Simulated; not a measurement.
## Two states of BaGd2CoO5

```xyz
9
Lattice="0.0000 5.8956 0.0000 3.8240 0.0000 0.0000 1.9120 2.9478 -5.8049" Properties=species:S:1:pos:R:3 pbc="T T T"
Gd    1.9120    2.9478   -3.4504
Gd    3.8240    5.8956   -2.3545
Co    1.9120    0.0000    0.0000
O     3.8240    4.3669   -4.0994
O     3.8240    7.4243   -4.0994
O     1.9120    4.4765   -1.7055
O     1.9120    1.4191   -1.7055
O     0.0000    0.0000    0.0000
Ba    0.0000    2.9478    0.0000
```

Method: PBE; PAW, plane waves to 420 eV, 5×5×5 Γ-centred mesh, fermi-dirac occupations (width 0.1 eV), atoms fixed.

State A: Gd1 up, Gd2 up, Co3 up (collinear spin). State B: Gd1 up, Gd2 down, Co3 up (collinear spin).

**Question.** Which state is lower, and how do they differ?

**Answer.** They are level within 1 meV an atom.

```tsv
state	free energy (meV/atom)	largest moment in a small sphere (μB)	net moment (μB/cell)	gap on mesh (eV)	pressure (GPa)	largest force (eV/Å)
A	0.9	6.79	16.29	metal	-3.0	0.16
B	0.0	6.79	2.32	metal	-3.1	0.19
```

Origin: a known structure type with other elements, at an estimated volume, so it need not be a known compound. Caveats: semilocal functionals often miss the gap of such magnets; the k mesh is coarse if the cell is a metal; f shells without a U or exact exchange are poorly placed.

Run times: of two timed runs behind this (inputs of 9 atoms), the shorter took 88 s of wall time and the longer 2.3 min, on 2 threads (processor not recorded). The program was a development build.
